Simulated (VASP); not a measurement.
Set up this calculation in VASP 6.6.1, as the native input.

- Task: relaxation of the atoms
- Functional: PBEsol
- Potentials or basis: VASP PAW PBE potentials, release 64 (Li_sv, F)
- Cutoff: 520 eV
- k mesh: 9 × 9 × 1
- Occupations: gaussian, width 0.03 eV
- Spin: no spin polarisation
- Dipole correction: yes
- Further INCAR settings: ALGO = Fast; EDIFF = 1e-06; IBRION = 2; EDIFFG = -0.01; NSW = 90

The structure of LiF lies in POSCAR:

```
LiF
1.0
    2.8268432400      0.0000000000      0.0000000000
    0.0000000000      2.8268432400      0.0000000000
    0.0000000000      0.0000000000     23.9944000000
Li F
6 6
Direct
    0.0000000000      0.0000000000      0.2917347400
    0.5000000000      0.5000000000      0.3750408400
    0.0000000000      0.0000000000      0.4583469500
    0.5000000000      0.5000000000      0.5416530500
    0.0000000000      0.0000000000      0.6249591600
    0.5000000000      0.5000000000      0.7082652600
    0.5000000000      0.5000000000      0.2917347400
    0.0000000000      0.0000000000      0.3750408400
    0.5000000000      0.5000000000      0.4583469500
    0.0000000000      0.0000000000      0.5416530500
    0.5000000000      0.5000000000      0.6249591600
    0.0000000000      0.0000000000      0.7082652600
```

The cell was built by a generator and needn't be a form met in nature.

The input as run:

INCAR

```
PREC = Accurate ; ENCUT = 520
EDIFF = 1E-6 ; ISMEAR = 0
SIGMA = 0.03 ; LREAL = F
LASPH = T ; NELM = 120
ALGO = Fast ; ISIF = 2
LWAVE = F ; LCHARG = F
LDIPOL = T ; IDIPOL = 3
DIPOL = 0.5 0.5 0.500 ; GGA = PS
IBRION = 2 ; NSW = 90
EDIFFG = -0.01 ; KPAR = 4
```

KPOINTS

```
Automatic mesh
0
Gamma
  9 9 1
```

Potentials or basis: VASP PAW PBE potentials, release 64 (Li_sv, F).

Launch:

```console
$ cat potpaw_PBE.64/Li_sv/POTCAR potpaw_PBE.64/F/POTCAR > POTCAR
$ mpirun -np 4 vasp_std > vasp.out
```

It gave:

```yaml
Energy_gained_by_relaxing: 1.6 meV/atom
Ionic_steps: 11
Largest_force_after_relaxing: 0.010 eV/Å
Band_gap_on_the_k_mesh: 6.95 eV, indirect (least direct gap 7.04 eV)
```

Caveat: the PAW data sets were made with another functional, which shifts forces and pressure a little.

Run time: 5.4 min on 4 MPI ranks on Intel(R) Xeon(R) Platinum 8488C (Sapphire Rapids) (shared host), peak memory 0.35 GiB a rank.
